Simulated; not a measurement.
Input

```yaml
crystal:
  lattice:
    - [3.5996230182, 0.0, 0.0]
    - [-1.7998115091, 3.1173649778, 0.0]
    - [0.0, 0.0, 11.5524372057]
  atoms:
    - { symbol: La, position: [0.0, 1.0, 0.0] }
    - { symbol: La, position: [1.0, 1.0, 0.5] }
    - { symbol: La, position: [0.3333333333, 0.6666666667, 0.75] }
    - { symbol: La, position: [0.6666666667, 0.3333333333, 0.25] }
hamiltonian:
  xc: lda
  pseudopotentials:
    kind: paw
    paw:
      La: "pseudopotentials/La.paw"
basis:
  ecutwfc: 800
  fft_grid_basis: typed
kpoints:
  mp_grid: { grid: [10, 10, 3], shift: [0, 0, 0] }
magnetization:
  spin_polarized: false
scf:
  occupations: { method: fermi_dirac, width: 0.1 }
  lower_state_search: "off"
output:
  stress: true
```

Output

```
Warning: the record states the generating functional pbe (its physics header spells it `PBE`), which answers neither for hamiltonian.xc's functional nor for the lda family's — results may be inconsistent (PPs are generated against a specific XC)
Engine: dft, aarch64-unknown-linux-gnu
Pseudopotentials: kind: paw
Pseudopotential: La, paw, valence charge 11, recommended cutoff 420 eV (normal) 
Functional definition: SPW92
  exchange = slater_x
  correlation = pw_c
Crystal: 4 atoms, lattice volume = 129.634 Å³
Basis set: ecut = 800 eV, 6707 PW (Γ)
Bands: 27, of which v1, the nominal top of the filled ones, is band 22 counted from 1 (21 counted from 0)
Symmetry: 24 space group operations
Space group: P63/mmc (ITA 194), of the structure as read, at distance tolerance 5.1e-5 Å
k-points: 28 of 300
Non-local potential: La, projectors of the file, l = 0: 3, l = 1: 2, l = 2: 2, l = 3: 3
PAW form: soft (Blöchl's): semilocal exchange-correlation on the pseudo side does not see the compensation charge
PAW frozen core: La, regenerated for the run's functional, and the local potential with it (the file was generated under x = pbe(κ = 0.804, μ = 0.2195149727645171), c = pbe(β = 0.06672455060314922))
PAW one-centre angular grid: La, 590 points (default); XC on 64 Gauss nodes
Initial density: superposition of atomic densities (neutral atoms: chi_scale 0, normalization atom), corrected by the library's trained network
Initial wavefunctions: pseudopotential atomic-orbital guess
Functional: x = slater, c = lda
SCF iter   1: F=—  HF=-24304.702690 eV  |F-HF|=—  |Δ(HF+E_count)|=         —  Δρ=6.37e-3  dr2=4.87e-2  ethr=1.77e-3  ⟨swp⟩=5.6  Hψ=8226  notcnv=0
automatic band count: the SCF goes on with 32 bands, as 27 were too few: the levels above may hold too much charge
SCF iter   2: F=—  HF=-24304.692595 eV  |F-HF|=—  |Δ(HF+E_count)|=   1.01e-2  Δρ=3.49e-3  dr2=1.64e-2  ethr=1.11e-4  ⟨swp⟩=3.5  Hψ=1854  notcnv=0
SCF iter   3: F=—  HF=-24304.689345 eV  |F-HF|=—  |Δ(HF+E_count)|=   3.25e-3  Δρ=7.45e-4  dr2=1.05e-3  ethr=3.73e-5  ⟨swp⟩=3.2  Hψ=1387  notcnv=0
SCF iter   4: F=—  HF=-24304.689160 eV  |F-HF|=—  |Δ(HF+E_count)|=   1.84e-4  Δρ=1.23e-4  dr2=2.00e-5  ethr=2.38e-6  ⟨swp⟩=2.0  Hψ=1236  notcnv=0
SCF iter   5: F=—  HF=-24304.689168 eV  |F-HF|=—  |Δ(HF+E_count)|=   8.00e-6  Δρ=3.41e-5  dr2=4.24e-6  ethr=4.55e-8  ⟨swp⟩=2.4  Hψ=1434  notcnv=0
SCF iter   6: F=-24304.689168 eV  HF=-24304.689168 eV  |F-HF|=3.18e-8  |Δ(HF+E_count)|=   5.46e-7  Δρ=8.27e-6  dr2=9.70e-8  ethr=2.27e-10  ⟨swp⟩=3.9  Hψ=3493  notcnv=0
SCF 1 converged in 6 iterations: F = -24304.689168 eV  dr2 = 9.70e-8
SCF converged after 6 iterations
Free energy (F): -24304.689168 eV
Harris-Foulkes:  -24304.689168 eV  (|F-HF|=3.18e-8)
Internal energy: -24304.482633 eV  (E = F + TS)
E sigma→0 (E₀):  -24304.585900 eV
Entropy (-TS):   -0.206535 eV (-51.634 meV/atom)
Fermi energy:    12.640371 eV
--- Per-component energies (eV) ---
  E_band       = -104.728394
  E_kinetic    = 781.715237
  E_local      = -1168.031177  (includes V_loc(G=0)·N_el)
  E_nonlocal   = 395.670539
  E_hartree    = 373.340818
  E_xc         = -557.213759
  E_vxc        = -594.700712  (∫ρ·V_xc dr)
  E_paw        = -20974.611075  (= ΣΔE_a)
  E_vpaw       = -266.058388  (= ΣTr[D̂ρ^β])
  E_aug_tail   = 0.000000  (compensation charges beyond the density's cutoff)
  E_ewald      = -3156.644081
  E_core_change = 1.290865  (= ΣΔE_core)
  E_smearing   = -0.206535  (= −TS)
  E_closure    = 0.000000  (closes the sum)
  Σ components = -24304.689168   (vs F -24304.689168, Δ=0.00e0)
--- Stress (GPa, compression-positive) ---
       -0.007763       0.000000      -0.000000
        0.000000      -0.007763       0.000000
       -0.000000       0.000000      -0.007150
  P = ⅓ Tr σ = -0.0076 GPa (-0.076 kbar)
```

Command:

```sh
dft run input.yaml --threads 2 --pin off --max-ram 5120MiB --backend cpu --events-out ev --progress --plain --runs-dir out
```

On 2 threads of Arm Neoverse V1 (shared host) this took about 10 s of wall time and 20 s of CPU time, with 0.64 GiB at the peak.
